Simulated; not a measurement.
The guess for C was made by a generator: 4-connected net of one element (P2_1/c, No. 14). Its size is a rough estimate.

```cif
data_structure
_symmetry_space_group_name_H-M 'P 1'
_symmetry_Int_Tables_number 1
_cell_length_a 2.5111
_cell_length_b 6.6699
_cell_length_c 3.7561
_cell_angle_alpha 90.000
_cell_angle_beta 113.006
_cell_angle_gamma 90.000
_cell_volume 57.91
loop_
_atom_site_label
_atom_site_type_symbol
_atom_site_fract_x
_atom_site_fract_y
_atom_site_fract_z
_atom_site_occupancy
C1 C 0.13530 0.06650 0.26410 1
C2 C 0.86470 0.56650 0.23590 1
C3 C 0.86470 0.93350 0.73590 1
C4 C 0.13530 0.43350 0.76410 1
C5 C 0.52110 0.13135 0.67111 1
C6 C 0.47890 0.63135 0.82889 1
C7 C 0.47890 0.86865 0.32889 1
C8 C 0.52110 0.36865 0.17111 1
C9 C 0.53183 0.15021 0.08107 1
C10 C 0.46817 0.65021 0.41893 1
C11 C 0.46817 0.84979 0.91893 1
C12 C 0.53183 0.34979 0.58107 1
```

Theory: DFT PBE, scalar-relativistic, plane waves, PAW. Cutoff 420 eV, Gaussian smearing, Γ-centred meshes. Cell and atoms relax first on a coarse mesh and then on a converged one. In between, the cell is made exact in the group found at 0.06 Å. The steps can't lower the symmetry of their start. No spin polarisation.

A guess keeps its type if space group and coordination stay and the shape of the cell changes little (axis ratios within about 15 %, angles within 6°); the volume may change.

Problem. Will the relaxed cell still be of the starting type?

Solution. It keeps its type. The symmetry stays P2_1/c (No. 14). The volume per atom grows by 20.7 %, from 4.8 to 5.8 Å³. The shortest distance goes from 1.50 Å (C–C) to 1.56 Å (C–C). Counting neighbours within 15 % of an atom's shortest distance, the start has C 4 and the end C 4.

Energies count from the standard state of C at the same level.

Problem. At what energy does it end?

Solution. +1.124 eV/atom. It lies above the standard state, so it could only be metastable.

The last run used a 10×4×8 mesh (in the run's order of axes) for its 12-atom cell and Gaussian smearing of 0.02 eV. The reference form of C is held partly by dispersion forces, which this level lacks. Symmetry constrained the relaxation, so the result can be a saddle point. Another cell of C relaxed alike, in P6/mmm, lies 1.12 eV/atom lower, so this cell isn't the stable form at this level.

Wall-clock times, where recorded: PBE single point (12 atoms), 4.7 s on 4 threads; PBE cell relaxation (3 runs, 2 to 12 atoms), 19 to 65 s each on 1 to 4 threads. They ran on Arm Neoverse N1 or Intel Xeon at 2.5 GHz (Skylake/Cascade Lake). Launch command of the longest: `dft run input.yaml --threads 4 --pin off --max-ram 8192MiB --backend cpu --events-out ev --progress --plain --runs-dir out`. The times give a sense of scale, and aren't a controlled comparison. The hosts were shared, so the times are rough. The program was a development build.
